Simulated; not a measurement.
CsBr in the zincblende structure, relaxed with r2SCAN: 10 runs in a plane-wave code, each a construction of maximally localised Wannier functions. Space group F-43m (No. 216), cubic; conventional cell a = 8.184 Å, 68.51 Å³ an atom. Cs has 4 Br at 3.54 Å; Br has 4 Cs at 3.54 Å. No spin polarisation. The prototype was imposed, so other structures may be more stable.

```
Cs Br
1.0
     0.00000    4.09177    4.09177
     4.09177    0.00000    4.09177
     4.09177    4.09177    0.00000
Cs Br
1 1
Direct
  0.00000 0.00000 0.00000
  0.25000 0.25000 0.25000
```

Windows count from the top of the filled bands; a dash means that no such window was set (without an outer window there is no disentanglement). Rows marked drawn have settings drawn at random (some not listed).

```json
{"functional": "PBE", "SCF mesh": "4×4×4", "trial orbitals": "Br s, Br p", "functions": "4", "mesh": "4×4×4", "window (eV)": "–", "frozen (eV)": "–", "settings": "chosen", "Ω total (Å²)": "5.99", "Ω invariant (Å²)": "5.22", "largest spread (Å²)": "1.50", "least projectability": "0.97", "interpolation miss of the model's filled bands (eV, to the nearest computed level)": "0.001"}
{"functional": "PBE", "SCF mesh": "4×4×4", "trial orbitals": "Br s, Br p", "functions": "4", "mesh": "2×2×2", "window (eV)": "–", "frozen (eV)": "–", "settings": "chosen", "Ω total (Å²)": "5.11", "Ω invariant (Å²)": "4.30", "largest spread (Å²)": "1.28", "least projectability": "0.97", "interpolation miss of the model's filled bands (eV, to the nearest computed level)": "0.073"}
{"functional": "PBE", "SCF mesh": "4×4×4", "trial orbitals": "Br s, Br p", "functions": "4", "mesh": "6×6×6", "window (eV)": "–", "frozen (eV)": "–", "settings": "chosen", "Ω total (Å²)": "6.19", "Ω invariant (Å²)": "5.44", "largest spread (Å²)": "1.55", "least projectability": "0.97", "interpolation miss of the model's filled bands (eV, to the nearest computed level)": "0.000"}
{"functional": "PBE", "SCF mesh": "4×4×4", "trial orbitals": "Br p", "functions": "3", "mesh": "4×4×4", "window (eV)": "–", "frozen (eV)": "–", "settings": "chosen", "Ω total (Å²)": "5.91", "Ω invariant (Å²)": "5.89", "largest spread (Å²)": "1.97", "least projectability": "0.98", "interpolation miss of the model's filled bands (eV, to the nearest computed level)": "0.001"}
{"functional": "r2SCAN", "SCF mesh": "4×4×4", "trial orbitals": "Br s, Br p", "functions": "4", "mesh": "4×4×4", "window (eV)": "–", "frozen (eV)": "–", "settings": "chosen", "Ω total (Å²)": "5.85", "Ω invariant (Å²)": "5.05", "largest spread (Å²)": "1.46", "least projectability": "0.97", "interpolation miss of the model's filled bands (eV, to the nearest computed level)": "0.001"}
{"functional": "r2SCAN", "SCF mesh": "4×4×4", "trial orbitals": "Br p", "functions": "3", "mesh": "4×4×4", "window (eV)": "–", "frozen (eV)": "–", "settings": "chosen", "Ω total (Å²)": "5.75", "Ω invariant (Å²)": "5.74", "largest spread (Å²)": "1.92", "least projectability": "0.98", "interpolation miss of the model's filled bands (eV, to the nearest computed level)": "0.001"}
{"functional": "HSE06", "SCF mesh": "4×4×4", "trial orbitals": "Br s, Br p", "functions": "4", "mesh": "4×4×4", "window (eV)": "–", "frozen (eV)": "–", "settings": "chosen", "Ω total (Å²)": "5.86", "Ω invariant (Å²)": "5.08", "largest spread (Å²)": "1.47", "least projectability": "0.97", "interpolation miss of the model's filled bands (eV, to the nearest computed level)": "–"}
{"functional": "HSE06", "SCF mesh": "4×4×4", "trial orbitals": "Br p", "functions": "3", "mesh": "4×4×4", "window (eV)": "–", "frozen (eV)": "–", "settings": "chosen", "Ω total (Å²)": "5.79", "Ω invariant (Å²)": "5.77", "largest spread (Å²)": "1.93", "least projectability": "0.98", "interpolation miss of the model's filled bands (eV, to the nearest computed level)": "–"}
{"functional": "PBE", "SCF mesh": "4×4×4", "trial orbitals": "Br s, Br p", "functions": "4", "mesh": "4×4×4", "window (eV)": "-16.5 to +6.6", "frozen (eV)": "–", "settings": "drawn", "Ω total (Å²)": "4.94", "Ω invariant (Å²)": "4.09", "largest spread (Å²)": "1.24", "least projectability": "0.98", "interpolation miss of the model's filled bands (eV, to the nearest computed level)": "0.101"}
{"functional": "PBE", "SCF mesh": "4×4×4", "trial orbitals": "Br p (plain search)", "functions": "3", "mesh": "4×4×4", "window (eV)": "–", "frozen (eV)": "–", "settings": "drawn", "Ω total (Å²)": "5.94", "Ω invariant (Å²)": "5.89", "largest spread (Å²)": "1.98", "least projectability": "0.98", "interpolation miss of the model's filled bands (eV, to the nearest computed level)": "0.002"}
```

1 of the rows take their functions from a window without a frozen part or with a poor projection: such a subspace needn't follow the bands named, so its spread can't be set beside the others.

A dash in the last column means that the miss wasn't evaluated.

For Br s, Br p with PBE the spread goes 5.11 Å² (2×2×2), 5.99 Å² (4×4×4), 6.19 Å² (6×6×6): finite differences on a coarse mesh understate it.

Spin-orbit coupling is left out.

Cost: 10 timed runs behind this (inputs of 2 atoms) needed 1.8 to 54 s of wall time each (median 2.3 s), on 4 threads of Arm Neoverse V2. Launch command: `dft run input.yaml --threads 4 --pin off --max-ram 3686MiB --backend cpu --events-out ev --progress --plain --runs-dir out`. The hosts were shared, and the program was a development build.
